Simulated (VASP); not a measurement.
A run of VASP 6.6.1 is set up as follows.

Contents of INCAR:

```
ALGO     = Fast           # electronic algorithm
EDIFF    = 1E-5           # SCF threshold, eV
ENCUT    = 520            # plane-wave cutoff, eV
GGA      = PE             # functional
ISIF     = 2              # what is computed and relaxed
ISMEAR   = 0              # smearing method
KPAR     = 2            
LASPH    = True           # aspherical terms in the spheres
LCHARG   = False          # write CHGCAR
LREAL    = Auto         
LWAVE    = False          # write WAVECAR
NBANDS   = 88             # bands
NELM     = 80             # most SCF steps
PREC     = Normal         # precision mode
SIGMA    = 0.15           # smearing width, eV
```

File KPOINTS:

```
k-points
0
Gamma
  6 6 4
```

Contents of POSCAR:

```
Ti2Sn
1.0
    4.7537570000      0.0000000000      0.0000000000
   -4.7537580000      8.2337480000      0.0000000000
    0.0000000000      0.0000000000      5.6422300000
Ti Sn
8 4
Direct
    0.0000000000      0.0000000000      0.0000000000
    0.0000000000      0.5000000000      0.0000000000
    0.0000000000      0.0000000000      0.5000000000
    0.0000000000      0.5000000000      0.5000000000
    0.3333330000      0.3333335000      0.7500000000
    0.3333330000      0.8333335000      0.7500000000
    0.6666670000      0.1666665000      0.2500000000
    0.6666670000      0.6666665000      0.2500000000
    0.3333330000      0.3333335000      0.2500000000
    0.3333330000      0.8333335000      0.2500000000
    0.6666670000      0.1666665000      0.7500000000
    0.6666670000      0.6666665000      0.7500000000
```

Potentials or basis: VASP PAW PBE potentials, release 64 (Ti_sv, Sn_d).

Launch:

```console
$ cat potpaw_PBE.64/Ti_sv/POTCAR potpaw_PBE.64/Sn_d/POTCAR > POTCAR
$ mpirun -np 2 vasp_std > vasp.out
```

Problem. Predict the pressure.

Solution. 0.0 GPa.

Problem. What does it give for the band gap on the k mesh?

Solution. None (metal or under the smearing width).

Forces in eV/Å, atoms in the order of the input:
```
Ti   0.000  0.000  0.000
Ti   0.000  0.000  0.000
Ti   0.000  0.000  0.000
Ti   0.000  0.000  0.000
Ti   0.000 -0.003  0.000
Ti   0.000 -0.003  0.000
Ti   0.000  0.003  0.000
Ti   0.000  0.003  0.000
Sn   0.000 -0.007  0.000
Sn   0.000 -0.007  0.000
Sn   0.000  0.007  0.000
Sn   0.000  0.007  0.000
```

The PBE single point behind this (12 atoms in its input) needed 20 min on 2 MPI ranks of Intel Xeon Platinum 8259CL (Skylake/Cascade Lake). The host was shared with other jobs.
